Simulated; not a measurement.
Cd, A15: geometry optimisation

These are results of DFT, RPBE, plane waves (420 eV) with PAW, scalar-relativistic, not measurements. The PAW files were generated under PBE, with cores re-solved for the functional.

k-point mesh 5×5×5, Fermi-Dirac smearing 0.1 eV, no spin polarisation. Cell and atoms relax.

Starting structure:

```
Cd
1.0
     5.56865    0.00000    0.00000
     0.00000    5.56865    0.00000
     0.00000    0.00000    5.56865
Cd
8
Direct
  0.00000 0.00000 0.00000
  0.50000 0.50000 0.50000
  0.25000 0.00000 0.50000
  0.75000 0.00000 0.50000
  0.50000 0.25000 0.00000
  0.50000 0.75000 0.00000
  0.00000 0.50000 0.25000
  0.00000 0.50000 0.75000
```

Problem. What cell does the relaxation end in?

Solution. Pm-3n with a = 5.832 Å; 24.79 Å³ per atom against 21.59 at the start (14.9 %).

Problem. How much energy does the relaxation gain?

Solution. 52.5 meV per atom.

Path of the relaxation (the plane waves are chosen anew near the end, which can shift the energy a little):

```
step  E − E(final) (meV/atom)  V (Å³/atom)  P (GPa)  max force (eV/Å)
   0                    52.50       21.585     6.19             0.000
   1                     0.97       24.827    -0.03             0.000
   2                     0.01       24.827    -0.06             0.000
   3                    -0.01       24.795    -0.02             0.000
   4                     0.00       24.795    -0.02             0.000
```

Run time: the RPBE relaxation behind this (8 atoms in its input) took 9.2 s (wall time) on 4 threads of Arm Neoverse V2, with a peak memory of 0.68 GiB. The command was `dft run input.yaml --threads 4 --pin off --max-ram 8192MiB --backend cpu --events-out ev --progress --plain --runs-dir out`. The host was shared, and the program was a development build.
